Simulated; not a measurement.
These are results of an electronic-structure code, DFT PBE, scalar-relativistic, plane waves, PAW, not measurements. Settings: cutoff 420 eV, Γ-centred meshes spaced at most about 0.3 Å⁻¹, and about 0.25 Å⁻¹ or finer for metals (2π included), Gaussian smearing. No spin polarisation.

Temperature and zero-point effects are left out.

Two forms of SrLu4Ir3 were relaxed alike.

A.

```xyz
8
Lattice="4.6152 0.0000 0.0000 0.0000 4.6152 0.0000 0.0000 0.0000 9.3171" Properties=species:S:1:pos:R:3 pbc="T T T"
Sr    2.3076    2.3076    4.6586
Lu    0.0000    2.3076    1.7093
Lu    2.3076    0.0000    1.7093
Lu    0.0000    2.3076    7.6078
Lu    2.3076    0.0000    7.6078
Ir    2.3076    2.3076    0.0000
Ir    0.0000    0.0000    3.3469
Ir    0.0000    0.0000    5.9702
```

B.

```xyz
8
Lattice="3.3898 0.0000 0.0000 0.0000 3.3898 0.0000 0.0000 0.0000 16.5365" Properties=species:S:1:pos:R:3 pbc="T T T"
Sr    1.6949    1.6949    0.0000
Lu    0.0000    0.0000   13.2473
Lu    0.0000    0.0000    3.2892
Lu    0.0000    0.0000    6.5871
Lu    0.0000    0.0000    9.9493
Ir    1.6949    1.6949    4.8399
Ir    1.6949    1.6949    8.2682
Ir    1.6949    1.6949   11.6966
```

Question: Which is lower in energy, and by how much?

Answer: A is lower, by 36 meV/atom. A has space group P4/mmm (No. 123), 24.8 Å³/atom and no gap on its mesh; B has space group P4/mmm (No. 123), 23.8 Å³/atom and no gap. Counting all near atoms (those within 1.25 times the shortest distance at each site; a plus sign parts nearer from farther groups; a slash parts the counts of unlike sites), A has Sr 16, Lu 4+5, Ir 5/8 and B has Sr 4+8, Lu 4+5/8+6, Ir 8+5/8+6. The lower one is the more open, so pressure narrows the difference. In A, around Sr lie 8 Ir at 3.52 Å and 8 Lu at 3.74 Å; Lu has 4 Ir at 2.83–2.87 Å, 5 Lu at 3.26–3.42 Å and 2 Sr at 3.74 Å; around Ir on a site of symmetry 4/mmm lie 8 Lu at 2.87 Å; 1 more site not described. In B, around Sr lie 4 Sr at 3.39 Å and 8 Lu at 4.07 Å; Lu on its first site is surrounded by 4 Ir at 2.85 Å, 5 Lu at 3.30–3.39 Å and 4 Sr at 4.07 Å; around Ir on a site of symmetry 4mm lie 8 Lu at 2.85–2.97 Å and 5 Ir at 3.39–3.43 Å; 2 more sites not described. Both come from invented guesses.

These runs have no spin–orbit coupling, which can matter for Ir. Cells relaxed within their symmetry can be saddle points.
